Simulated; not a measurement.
# ZrO2: the cost of one run

Method: DFT PBEsol, scalar-relativistic, plane waves, PAW.

The COD entry's cell or inner coordinates are ideal or old and differ from later refinements, so a difference from it is no clean test against experiment.

3 further runs of the same task are left out: 3 set aside as unsound or not needed. Runs told in other sessions of the task aren't counted.

### Step 1. Starting point

Symmetry: Fm-3m, No. 225, cubic system. The conventional cell has a = 5.064 Å, b = 5.064 Å, c = 5.064 Å, α = 90.00°, β = 90.00°, γ = 90.00°. Around Zr (site symmetry m-3m) lie 8 O at 2.19 Å. O (site symmetry -43m) is surrounded by 4 Zr at 2.19 Å.

Structure file:

```
Zr O
1.0
     0.00000    2.53211    2.53211
     2.53211    0.00000    2.53211
     2.53211    2.53211    0.00000
Zr O
1 2
Direct
  0.00000 0.00000 0.00000
  0.25000 0.25000 0.25000
  0.75000 0.75000 0.75000
```

This cell was relaxed beforehand with the same method: volume 10.82 Å³/atom, gap on the mesh 3.33 eV.

### Step 4. The grid

The energy is mapped over two normal modes frozen in (zone-centre modes of the cell shown, which folds in the wave vector (0, 0, 1/2) of the primitive cell).

- amplitude of mode 4 (118 cm⁻¹), largest displacement: 7 values from −0.138 to 0.138 Å
- amplitude of mode 5 (118 cm⁻¹), largest displacement: 7 values from −0.138 to 0.138 Å

Nothing else is relaxed (the cell and all other modes fixed). Energies count from the relaxed high-symmetry cell. Points are written as (first, second).

Displacement patterns for an amplitude of 1 (Å):

| atom | x1 | y1 | z1 | x2 | y2 | z2 |
| --- | --- | --- | --- | --- | --- | --- |
| Zr1 | 0.778 | -0.604 | 0.174 | 0.248 | 0.550 | 0.798 |
| Zr2 | -0.778 | 0.604 | -0.174 | -0.248 | -0.550 | -0.798 |
| O3 | 0.110 | -0.085 | 0.025 | 0.035 | 0.078 | 0.113 |
| O4 | -0.110 | 0.085 | -0.025 | -0.035 | -0.078 | -0.113 |
| O5 | -0.110 | 0.085 | -0.025 | -0.035 | -0.078 | -0.113 |
| O6 | 0.110 | -0.085 | 0.025 | 0.035 | 0.078 | 0.113 |

(The set-up runs are not shown.)

### Step 5. The run at (−0.046 Å, 0.138 Å)

input.yaml reads:

```yaml
crystal:
  lattice:
    - [0.0, -2.532109735, -2.532109735]
    - [-2.532109735, 0.0, -2.532109735]
    - [2.532109735, 2.532109735, -5.06421947]
  atoms:
    - { symbol: Zr, position: [0.4590646478, 0.500634344, 0.4999999757] }
    - { symbol: Zr, position: [0.0409353522, 0.999365656, 2.43e-08] }
    - { symbol: O, position: [0.1192174752, 0.1250896298, 0.6249999958] }
    - { symbol: O, position: [0.6307825248, 0.6249103702, 0.1250000042] }
    - { symbol: O, position: [0.3807825248, 0.3749103702, 0.8750000042] }
    - { symbol: O, position: [0.8692174752, 0.8750896298, 0.3749999958] }
basis:
  ecutwfc: 520.0
kpoints:
  mp_grid: { grid: [9, 9, 8] }
hamiltonian:
  xc: pbesol
  pseudopotentials: { kind: paw, paw: { folder: soft_1 } }
scf:
  occupations: { method: gaussian, width: 0.05 }
output:
  forces: true
  stress: true
  eigenvalues: true
```

Command:

```bash
$ dft run input.yaml --threads 2 --pin off --max-ram 4096MiB --backend cpu --events-out ev --progress --plain --runs-dir out
```

What time and memory should one allow on 2 threads of Arm Neoverse N1, shared host?

About 49 s, with a peak of 0.8 GiB.
